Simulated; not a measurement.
This Ti₃C structure is the end of a relaxation. The cell was found from a proposed guess, not taken from experiment.

Computed with an electronic-structure code, DFT PBE, scalar-relativistic, plane waves, PAW. Cutoff 420 eV, Γ-centred mesh, Gaussian smearing, no spin polarisation.

```
CELL_PARAMETERS angstrom
-1.54065 2.09503 4.54474
1.54065 -2.09503 4.54474
1.54065 2.09503 -4.54474
ATOMIC_POSITIONS crystal
Ti 0.50000 0.00000 0.50000
Ti 0.84265 0.34265 0.50000
Ti 0.15735 0.65735 0.50000
C 0.00000 0.00000 0.00000
```

Energies over the elements count from the elements' standard structures at the same level, with no fitted energy shifts.

Task: What space group does it have?

Result: Immm (No. 71). Conventional cell: a = 3.081 Å, b = 4.190 Å, c = 9.089 Å. Ti on a site of symmetry mmm is surrounded by 2 C at 2.10 Å and 12 Ti at 2.97–3.11 Å; Ti on a site of symmetry mm2 is surrounded by 2 C at 2.10 Å and 12 Ti at 2.86–3.11 Å; C is surrounded by 6 Ti at 2.10 Å.

Task: How far does it lie from the elements in energy?

Result: −0.43 eV/atom.

Task: Is it a metal?

Result: Yes, bands cross the Fermi level on the 14×14×14 mesh.

The last run used a 14×14×14 mesh for its 4-atom cell and Gaussian smearing of 0.10 eV. The reference form of C is held partly by dispersion forces, which this level lacks. A later test with randomly moved atoms came back to the same energy, though modes that don't fit the test's cell weren't probed. Another cell of the same search, in P-3m1, lies 14 meV/atom lower, so this cell isn't the stable form at this level.

Wall-clock times with 4 atoms in the input, where recorded: PBE single point, 30 s; PBE cell relaxation (3 runs), 26 s to 2 min each. They ran on one thread of Intel Xeon at 2.7 GHz. Launch command: `dft run input.yaml --threads 1 --pin off --max-ram 2560MiB --backend cpu --events-out ev --progress --plain --runs-dir out`. Each time covers all that its run computed. The hosts were shared with other jobs. The program was a development build.
